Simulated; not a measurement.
## Equation of state of gallium, hcp

Level of theory: DFT, RPBE, plane waves (420 eV) with PAW, scalar-relativistic. The PAW files were generated under PBE, with cores re-solved for the functional.

The cell is scaled uniformly from the relaxed one, with fractional coordinates and shape fixed. Energies are extrapolated to zero smearing, pressures are those at the given smearing. Magnetic state: spin not included.

```tsv
V (Å³/atom)	E − E₀ (meV/atom)	P (GPa)
17.452	48.1	7.39
18.245	19.4	4.32
19.038	4.4	1.91
19.832	0.0	0.03
20.625	3.9	-1.44
21.418	14.2	-2.59
22.212	29.6	-3.50
```

(1) Fit a third-order Birch-Murnaghan equation.

Results:

(1) V₀ = 19.83 Å³/atom, B₀ = 42 GPa, B₀′ = 5.2.

Cost: 7 timed runs behind this (RPBE equation of state) took 1.8 to 3.7 s of wall time each (median 2.6 s), on 2 threads of Intel Xeon Platinum 8259CL (Skylake/Cascade Lake). Shared hosts; development build.
